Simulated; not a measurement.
Theory: DFT PBE, scalar-relativistic, plane waves, PAW. All cells share a 420 eV cutoff and Γ-centred k meshes spaced about 0.3 Å⁻¹ or finer (0.25 for metals, 2π included). No spin polarisation.

Temperature and zero-point effects are left out.

Two forms of TaCl2F were relaxed alike.

1.

```
CELL_PARAMETERS angstrom
-1.55384 2.05604 7.46795
1.55384 -2.05604 7.46795
1.55384 2.05604 -7.46795
ATOMIC_POSITIONS crystal
Ta 0.00000 0.00000 0.00000
Cl 0.12846 0.62846 0.50000
Cl 0.87154 0.37154 0.50000
F 0.50000 0.00000 0.50000
```

2.

```
CELL_PARAMETERS angstrom
3.08739 -4.65518 0.00000
3.08739 4.65518 0.00000
-1.70698 0.00000 6.78358
ATOMIC_POSITIONS crystal
Ta 0.13424 0.86576 0.00000
Ta 0.86576 0.13424 0.00000
Cl 0.91394 0.56766 0.21273
Cl 0.43234 0.08606 0.78727
Cl 0.08606 0.43234 0.78727
Cl 0.56766 0.91394 0.21273
F 0.22107 0.22107 0.19531
F 0.77893 0.77893 0.80469
```

Question: Which is lower in energy, and by how much?

Answer: They are level within the accuracy (3 meV/atom apart, with cell 1 the lower in these runs). Cell 1 has space group Immm (No. 71), 23.9 Å³/atom and no gap on its mesh; cell 2 has space group C2/m (No. 12), 24.4 Å³/atom and a gap of 0.69 eV. Counting Cl or F atoms around Ta (for each partner element, those within 1.25 times its shortest distance or 1.15 times the sum of covalent radii, where it is the nearest in units of that sum or under 1.3), cell 1 and cell 2 both have Ta 6. Both come from trial cells of a structure search, whose lowest cell (C2/m, 24.4 Å³/atom) lies 92 meV/atom below the lower of the two.

The k mesh leaves some 4 meV/atom of noise in the energy of each metallic cell. No dispersion correction is applied, so the spacing and binding between layers, chains or molecules are poorly described (Immm, C2/m), and this can change margins and order among such cells. Spin–orbit coupling, which can matter for Ta, is left out. Kohn–Sham gaps at this level usually fall short of measured ones. Trial moments fell under 0.15 μB along the way in Immm; another start might hold them. With atoms moved at random, cell 2 came back. Cell 1 had no clear such test and can be a saddle point. Some structure types and database cells were kept out of the candidates from the start, so a known form may be missing.

Wall time of the runs, where recorded: PBE single point (2 runs, 4 atoms), 29 s each; PBE cell relaxation (3 runs, 4 to 8 atoms), 49 s to 16 min each. They ran on one thread of Arm Neoverse V1. Launch command: `dft run input.yaml --threads 1 --pin off --max-ram 2560MiB --backend cpu --events-out ev --progress --plain --runs-dir out`. Each time covers all that its run computed. The hosts were shared, so the times are rough. The program was a development build.
